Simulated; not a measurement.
Input

```yaml
crystal:
  lattice:
    - [2.4061630455, 0.0, 0.0]
    - [-1.2030815228, 2.083798323, 0.0]
    - [0.0, 0.0, 3.8053164763]
  atoms:
    - { symbol: Fe, position: [0.3333333333, 0.6666666667, 0.25] }
    - { symbol: Fe, position: [0.6666666667, 0.3333333333, 0.75] }
hamiltonian:
  xc: revpbe
  pseudopotentials:
    kind: paw
    paw:
      Fe: "pseudopotentials/Fe.paw"
basis:
  ecutwfc: 420
  fft_grid_basis: typed
kpoints:
  mp_grid: { grid: [16, 16, 9], shift: [0, 0, 0] }
magnetization:
  spin_polarized: false
scf:
  occupations: { method: fermi_dirac, width: 0.1 }
  lower_state_search: "off"
output:
  stress: true
```

Terminal output

```
Engine: dft, aarch64-unknown-linux-gnu
Pseudopotentials: kind: paw
Pseudopotential: Fe, paw, valence charge 16, recommended cutoff 420 eV (normal) 
Functional definition: revPBE
  parameter kappa = 1.245
  parameter beta = 0.06672455060314922
  exchange = pbe_x(kappa = kappa, mu = beta*pi^2/3)
  correlation = pbe_c(beta = beta)
Crystal: 2 atoms, lattice volume = 19.080 Å³
Basis set: ecut = 420 eV, 379 PW (Γ)
Bands: 20, of which v1, the nominal top of the filled ones, is band 16 counted from 1 (15 counted from 0)
Symmetry: 24 space group operations
Space group: P63/mmc (ITA 194), of the structure as read, at distance tolerance 2.7e-5 Å
k-points: 150 of 2304
Non-local potential: Fe, projectors of the file, l = 0: 3, l = 1: 2, l = 2: 3, l = 3: 1
PAW form: soft (Blöchl's): semilocal exchange-correlation on the pseudo side does not see the compensation charge
PAW frozen core: Fe, regenerated for the run's functional, and the local potential with it (the file was generated under x = pbe(κ = 0.804, μ = 0.2195149727645171), c = pbe(β = 0.06672455060314922))
PAW one-centre angular grid: Fe, 590 points (default); XC on 64 Gauss nodes
Initial density: superposition of atomic densities (neutral atoms: chi_scale 0, normalization atom), corrected by the library's trained network
Initial wavefunctions: pseudopotential atomic-orbital guess
Functional: x = revpbe(κ = 1.245, μ = 0.2195149727645171), c = pbe(β = 0.06672455060314922)
SCF iter   1: F=—  HF=-8967.430593 eV  |F-HF|=—  |Δ(HF+E_count)|=         —  Δρ=5.29e-3  dr2=1.65e-3  ethr=1.77e-3  ⟨swp⟩=5.2  Hψ=25464  notcnv=0  defer=84
automatic band count: the SCF goes on with 24 bands, as 20 were too few: the levels above may hold too much charge
SCF iter   2: F=—  HF=-8967.431195 eV  |F-HF|=—  |Δ(HF+E_count)|=   6.02e-4  Δρ=3.11e-3  dr2=5.76e-4  ethr=5.15e-6  ⟨swp⟩=2.2  Hψ=6707  notcnv=0  defer=92
SCF iter   3: F=—  HF=-8967.431454 eV  |F-HF|=—  |Δ(HF+E_count)|=   2.59e-4  Δρ=4.32e-4  dr2=2.00e-5  ethr=1.80e-6  ⟨swp⟩=2.5  Hψ=5115  notcnv=0  defer=92
SCF iter   4: F=—  HF=-8967.431446 eV  |F-HF|=—  |Δ(HF+E_count)|=   7.51e-6  Δρ=1.03e-4  dr2=8.75e-7  ethr=6.25e-8  ⟨swp⟩=2.6  Hψ=5940  notcnv=0  defer=92
SCF iter   5: F=—  HF=-8967.431447 eV  |F-HF|=—  |Δ(HF+E_count)|=   3.08e-7  Δρ=2.29e-5  dr2=2.47e-8  ethr=2.73e-9  ⟨swp⟩=2.1  Hψ=5533  notcnv=0  defer=92
SCF iter   6: F=-8967.431447 eV  HF=-8967.431447 eV  |F-HF|=7.93e-10  |Δ(HF+E_count)|=   8.44e-8  Δρ=3.96e-6  dr2=7.99e-10  ethr=7.71e-11  ⟨swp⟩=4.8  Hψ=11944  notcnv=0
SCF 1 converged in 6 iterations: F = -8967.431447 eV  dr2 = 7.99e-10
SCF converged after 6 iterations
Free energy (F): -8967.431447 eV
Harris-Foulkes:  -8967.431447 eV  (|F-HF|=7.93e-10)
Internal energy: -8967.357059 eV  (E = F + TS)
E sigma→0 (E₀):  -8967.394253 eV
Entropy (-TS):   -0.074388 eV (-37.194 meV/atom)
Fermi energy:    22.897996 eV
--- Per-component energies (eV) ---
  E_band       = -300.840690
  E_kinetic    = 715.767433
  E_local      = -3684.975759  (includes V_loc(G=0)·N_el)
  E_nonlocal   = 423.838356
  E_hartree    = 1571.720656
  E_xc         = -240.940715
  E_vxc        = -310.410477  (∫ρ·V_xc dr)
  E_paw        = -2733.508850  (= ΣΔE_a)
  E_vpaw       = -588.503346  (= ΣTr[D̂ρ^β])
  E_aug_tail   = 0.002095  (compensation charges beyond the density's cutoff)
  E_ewald      = -5019.191644
  E_core_change = -0.068632  (= ΣΔE_core)
  E_smearing   = -0.074388  (= −TS)
  E_closure    = 0.000000  (closes the sum)
  Σ components = -8967.431447   (vs F -8967.431447, Δ=0.00e0)
--- Stress (GPa, compression-positive) ---
       27.301212       0.000000       0.000000
        0.000000      27.301212       0.000000
        0.000000       0.000000      28.401736
  P = ⅓ Tr σ = 27.6681 GPa (276.681 kbar)
```

Cost: the revPBE equation of state behind this (2 atoms in its input) needed 2.1 s of wall time on 2 threads of Arm Neoverse V1. The host was shared, so the time is rough. The program was a development build.
